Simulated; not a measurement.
# Mg5SiN2: from a guess to a relaxed structure

Computed with DFT PBE, scalar-relativistic, plane waves, PAW. Cutoff 420 eV, Gaussian smearing, Γ-centred meshes. Cell and atoms relax first on a coarse mesh, the cell is then made exact in the group found at 0.06 to 0.08 Å, and last on a converged mesh; the steps can't lower the symmetry of their start. No spin polarisation.

This trial cell of Mg5SiN2 was written down by chemical analogy (P3m1, No. 156). Its size is a guess.

```cif
data_structure
_symmetry_space_group_name_H-M 'P3m1'
_symmetry_Int_Tables_number 156
_cell_length_a 3.8000
_cell_length_b 3.8000
_cell_length_c 9.2000
_cell_angle_alpha 90.000
_cell_angle_beta 90.000
_cell_angle_gamma 120.000
_cell_volume 115.05
loop_
_atom_site_label
_atom_site_type_symbol
_atom_site_symmetry_multiplicity
_atom_site_Wyckoff_symbol
_atom_site_fract_x
_atom_site_fract_y
_atom_site_fract_z
_atom_site_occupancy
Mg1 Mg 1 b 0.33333 0.66667 0.58000 1
Mg2 Mg 1 b 0.33333 0.66667 0.12000 1
Mg3 Mg 1 c 0.66667 0.33333 0.88000 1
Mg4 Mg 1 a 0.00000 0.00000 0.27000 1
Mg5 Mg 1 a 0.00000 0.00000 0.73000 1
Si1 Si 1 a 0.00000 0.00000 0.00000 1
N1 N 1 b 0.33333 0.66667 0.35000 1
N2 N 1 c 0.66667 0.33333 0.65000 1
```

The zero of energy is the elements' standard structures at the same level (N₂ as a molecule); no fitted shifts are applied.

**Question.** Where does the relaxation end?

**Answer.** The symmetry stays P3m1 (No. 156). The volume per atom grows by 13.8 %, from 14.4 to 16.4 Å³. The shortest distance goes from 2.12 Å (Mg–N) to 2.02 Å (Mg–N). Conventional cell: a = 3.881 Å, c = 10.035 Å. Around Mg on its first site lie 1 N at 2.02 Å, 3 N at 2.57 Å and 3 Mg at 2.88 Å; Mg on its second site is surrounded by 1 N at 2.07 Å and 3 Si at 2.57 Å; Mg on its third site is surrounded by 1 N at 2.28 Å, 3 Si at 2.52 Å and 3 Mg at 2.83 Å; around Si lie 6 Mg at 2.52–2.57 Å, 1 Mg at 2.88 Å and 1 Mg at 3.20 Å; around N on its first site lie 2 Mg at 2.02–2.07 Å and 3 Mg at 2.25 Å; 3 more sites not described.

```cif
data_structure
_symmetry_space_group_name_H-M 'P 1'
_symmetry_Int_Tables_number 1
_cell_length_a 3.8811
_cell_length_b 3.8811
_cell_length_c 10.0348
_cell_angle_alpha 90.000
_cell_angle_beta 90.000
_cell_angle_gamma 120.000
_cell_volume 130.91
loop_
_atom_site_label
_atom_site_type_symbol
_atom_site_fract_x
_atom_site_fract_y
_atom_site_fract_z
_atom_site_occupancy
Mg1 Mg 0.33333 0.66667 0.53518 1
Mg2 Mg 0.33333 0.66667 0.12766 1
Mg3 Mg 0.66667 0.33333 0.88683 1
Mg4 Mg 0.00000 0.00000 0.32000 1
Mg5 Mg 0.00000 0.00000 0.71482 1
Si1 Si 0.00000 0.00000 0.00154 1
N1 N 0.33333 0.66667 0.33432 1
N2 N 0.66667 0.33333 0.65963 1
```

**Question.** How does it come out in energy, and is it a metal?

**Answer.**

* Energy over the elements: −0.19 eV/atom
* Gap on the 12×12×4 mesh of the 8-atom cell: 0 eV (a metal)

The last run used Gaussian smearing of 0.10 eV. With its atoms moved at random it went lower on a coarse mesh, which no converged run confirmed. Another cell of the same search, in Cmcm, lies 78 meV/atom lower, so this cell isn't the stable form at this level.

Wall times, where recorded: PBE single point (2 runs, 8 atoms), 19 s each; PBE cell relaxation (3 runs, 8 to 16 atoms), 21 s to 9.6 min each. They ran on one thread of Intel Xeon Platinum 8259CL (Skylake/Cascade Lake). Launch command: `dft run input.yaml --threads 1 --pin off --max-ram 2560MiB --backend cpu --events-out ev --progress --plain --runs-dir out`. Each time covers all that its run computed. The hosts were shared, and the program was a development build.
